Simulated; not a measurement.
input.yaml

```yaml
crystal:
  lattice:
    - [0.0, 2.7835023282, 2.7835023282]
    - [2.7835023282, 0.0, 2.7835023282]
    - [2.7835023282, 2.7835023282, 0.0]
  atoms:
    - { symbol: Ca, position: [0.0, 0.0, 0.0] }
hamiltonian:
  xc: r2scan
  pseudopotentials:
    kind: paw_fr
    paw:
      Ca: "pseudopotentials/Ca.paw"
basis:
  ecutwfc: 500
  fft_grid_basis: typed
kpoints:
  mp_grid: { grid: [10, 10, 10], shift: [0, 0, 0] }
magnetization:
  noncollinear: true
  spin_orbit: true
scf:
  occupations: { method: fermi_dirac, width: 0.1 }
```

Terminal output

```
Engine: dft, x86_64-unknown-linux-gnu
Pseudopotentials: kind: paw_fr
Pseudopotential: Ca, paw_fr, valence charge 10, recommended cutoff 500 eV (meta_gga) 
Functional definition: r2SCAN
  parameter k0 = 0.174
  parameter k1 = 0.065
  parameter a1 = 4.9479
  exchange = r2scan_x(k0 = k0, k1 = k1, a1 = a1)
  correlation = r2scan_c
non-collinear run that drives no moment, with spin-orbit: no starting moment large enough to seed its density (crystal.atoms[].spin), no starting occupations that ask for one, no magnetisation constraint and no magnetic field, so the semilocal B_xc is pinned to zero
Crystal: 1 atoms, lattice volume = 43.133 Å³
Basis set: ecut = 500 eV, 1067 PW (Γ), exchange–correlation on 120×120×120 points (64 copies of the dense FFT grid, shifted against one another)
Bands: 18, of which v1, the nominal top of the filled ones, is band 10 counted from 1 (9 counted from 0)
Symmetry: 48 space group operations + 48 with time reversal
Magnetic group: BNS 225.117 (UNI 1619), of the structure as read, at distance tolerance 3.5e-5 Å
k-points: 47 of 1000
Projection manifold: j_resolved (fully-relativistic pseudo-atomic orbitals)
Non-local potential: Ca, projectors of the file, l = 0: 3, l = 1: 4, l = 2: 4
PAW form: soft (Blöchl's): semilocal exchange-correlation on the pseudo side does not see the compensation charge
PAW frozen core: Ca, regenerated for the run's functional (the file was generated under x = pbe(κ = 0.804, μ = 0.2195149727645171), c = pbe(β = 0.06672455060314922))
PAW one-centre angular grid: Ca, 302 points (default); XC on 224 Gauss nodes
Initial density: superposition of atomic densities (chi_scale 0.1, normalization cell)
Initial wavefunctions: pseudopotential atomic-orbital guess
Functional: x = r2scan, c = r2scan; τ floored in thin density (d = 2e-4 eV/Å³)
iter 1 solved again at ethr=2.42e-4 eV; its pass at ethr=3.10e-3 eV (dr2=2.42e-2 eV) is discarded
SCF iter   1: F=—  HF=-1821.049742 eV  |F-HF|=—  |Δ(HF+E_count)|=         —  Δρ=8.69e-3  dr2=2.37e-2  dr2_τ=2.94e-4  dr2_m=0.00e0 (ungated)  ethr=2.42e-4  |M|=0.00e0 ∫|m|=0.00e0 μB  |m|>n=0.0e0 m-floor=0.0e0 τ_xc=0.0e0  β_m=0.30  ⟨swp⟩=1.0  Hψ=3264  notcnv=0
SCF iter   2: F=—  HF=-1821.094530 eV  |F-HF|=—  |Δ(HF+E_count)|=   4.48e-2  Δρ=7.05e-3  dr2=1.78e-2  dr2_τ=3.52e-4  dr2_m=0.00e0 (ungated)  ethr=2.37e-4  |M|=0.00e0 ∫|m|=0.00e0 μB  |m|>n=0.0e0 m-floor=0.0e0 τ_xc=0.0e0  β_m=0.45  ⟨swp⟩=3.0  Hψ=814  notcnv=0
SCF iter   3: F=—  HF=-1821.109977 eV  |F-HF|=—  |Δ(HF+E_count)|=   1.54e-2  Δρ=1.73e-3  dr2=1.56e-3  dr2_τ=5.24e-5  dr2_m=0.00e0 (ungated)  ethr=1.78e-4  |M|=0.00e0 ∫|m|=0.00e0 μB  |m|>n=0.0e0 m-floor=0.0e0 τ_xc=0.0e0  β_m=0.58  ⟨swp⟩=2.0  Hψ=659  notcnv=0
SCF iter   4: F=—  HF=-1821.110671 eV  |F-HF|=—  |Δ(HF+E_count)|=   6.94e-4  Δρ=6.16e-4  dr2=8.50e-5  dr2_τ=1.70e-6  dr2_m=0.00e0 (ungated)  ethr=1.56e-5  |M|=0.00e0 ∫|m|=0.00e0 μB  |m|>n=0.0e0 m-floor=0.0e0 τ_xc=0.0e0  β_m=0.75  ⟨swp⟩=2.8  Hψ=670  notcnv=0
SCF iter   5: F=—  HF=-1821.110738 eV  |F-HF|=—  |Δ(HF+E_count)|=   6.79e-5  Δρ=7.97e-5  dr2=4.79e-6  dr2_τ=9.26e-8  dr2_m=0.00e0 (ungated)  ethr=8.50e-7  |M|=0.00e0 ∫|m|=0.00e0 μB  |m|>n=0.0e0 m-floor=0.0e0 τ_xc=0.0e0  β_m=0.87  ⟨swp⟩=2.0  Hψ=642  notcnv=0
SCF iter   6: F=—  HF=-1821.110741 eV  |F-HF|=—  |Δ(HF+E_count)|=   2.46e-6  Δρ=2.11e-5  dr2=2.58e-7  dr2_τ=4.38e-9  dr2_m=0.00e0 (ungated)  ethr=4.79e-8  |M|=0.00e0 ∫|m|=0.00e0 μB  |m|>n=0.0e0 m-floor=0.0e0 τ_xc=0.0e0  β_m=0.87  ⟨swp⟩=2.9  Hψ=675  notcnv=0
SCF iter   7: F=-1821.110741 eV  HF=-1821.110741 eV  |F-HF|=3.09e-8  |Δ(HF+E_count)|=   4.58e-7  Δρ=9.74e-6  dr2=4.92e-8  dr2_τ=8.07e-10  dr2_m=0.00e0 (ungated)  ethr=1.00e-9  |M|=0.00e0 ∫|m|=0.00e0 μB  |m|>n=0.0e0 m-floor=0.0e0 τ_xc=0.0e0  ⟨swp⟩=2.0  Hψ=851  notcnv=0
SCF 1 converged in 7 iterations: F = -1821.110741 eV  dr2 = 4.92e-8
SCF converged after 7 iterations
Magnetization: |M| = 0.0000 μB,  M = (+0.0000, +0.0000, +0.0000) μB
Absolute magnetization: 0.0000 μB (∫|m|)
  site 0: m = (+0.0000, +0.0000, +0.0000) μB, |m| = 0.0000 μB  (R = 1.62 Å)
Free energy (F): -1821.110741 eV
Harris-Foulkes:  -1821.110741 eV  (|F-HF|=3.09e-8)
Internal energy: -1821.076059 eV  (E = F + TS)
E sigma→0 (E₀):  -1821.093400 eV
Entropy (-TS):   -0.034682 eV (-34.682 meV/atom)
Fermi energy:    4.834169 eV
--- Per-component energies (eV) ---
  E_band       = -185.783793
  E_kinetic    = 274.894651
  E_local      = -852.966605  (includes V_loc(G=0)·N_el)
  E_nonlocal   = 63.153842
  E_hartree    = 284.915934
  E_xc         = -134.791631
  E_vxc        = -191.121217  (∫ρ·V_xc dr)
  E_paw        = -863.100339  (= ΣΔE_a)
  E_vpaw       = -61.158068  (= ΣTr[D̂ρ^β])
  E_aug_tail   = -0.000004  (compensation charges beyond the density's cutoff)
  E_vtau       = 11.576284  (kinetic-family band-sum trace: ∫τ·v_τ [+ j·A + Jᵃ·Aᵃ] dr)
  E_ewald      = -592.961498
  E_core_change = -0.220409  (= ΣΔE_core)
  E_smearing   = -0.034682  (= −TS)
  E_closure    = -0.000000  (closes the sum)
  Σ components = -1821.110741   (vs F -1821.110741, Δ=0.00e0)
```

Run time: the run behind this took 13 s of wall time on one thread (processor not recorded). The program was a development build.
